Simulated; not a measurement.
**Calculated quadrupolar parameters for InP under strain**

The cell is a structure deposited in the COD, relaxed with PBE at fixed cell and then changed (z compressed by 3 %, ions relaxed).

```cif
data_structure
_symmetry_space_group_name_H-M 'P 1'
_symmetry_Int_Tables_number 1
_cell_length_a 4.0880
_cell_length_b 4.0880
_cell_length_c 4.1498
_cell_angle_alpha 59.499
_cell_angle_beta 59.499
_cell_angle_gamma 61.002
_cell_volume 49.02
loop_
_atom_site_label
_atom_site_type_symbol
_atom_site_fract_x
_atom_site_fract_y
_atom_site_fract_z
_atom_site_occupancy
In1 In 0.00000 0.00000 0.00000 1
P2 P 0.25000 0.25000 0.25000 1
```

Atoms are numbered from 1 in the order listed; like atoms form one site, named after its first atom.

Level of theory: DFT, PBE, plane waves and PAW, scalar-relativistic, 420 eV cutoff, Γ-centred 13×13×13 k-points, Fermi–Dirac smearing 0.02 eV.

Conventions: |V_zz| ≥ |V_yy| ≥ |V_xx|, η = (V_xx − V_yy)/V_zz, C_Q = eQV_zz/h.

In-113: I = 9/2, Q = 761.0 mb. Nuclear quadrupole moments: year-2017 set (Pyykkö).

```json
{"site": "In", "atoms (order as listed)": "1", "first shell": "4 P at 2.52 Å", "V_xx, V_yy, V_zz (10²¹ V/m²)": "-0.61, -0.61, 1.23", "η": "0.00", "C_Q (MHz)": "22.6"}
{"site": "P", "atoms (order as listed)": "2", "first shell": "4 In at 2.52 Å", "V_xx, V_yy, V_zz (10²¹ V/m²)": "0.19, 0.19, -0.38", "η": "0.00", "C_Q (MHz)": "–"}
```

An axis of threefold or higher order runs through In and P, so V_zz lies along it and η is zero.

P has no stable isotope with a ground-state quadrupole moment in the table, so no C_Q is given.

Without spin–orbit coupling (the program notes it for In) the gradients can shift by some per cent, and by up to a factor of two, as the program warns. At this changed cell the PBE pressure is 5 GPa.

The relaxation (1 step) took 14 s of wall time (14 s of CPU time) and 0.57 GiB at its peak, on 1 thread of Intel Xeon Platinum 8488C (Sapphire Rapids) (x86_64; 16 cores open to the job, memory cap 3.0 GiB, no GPU), a shared host with a load of 0.4 a core.
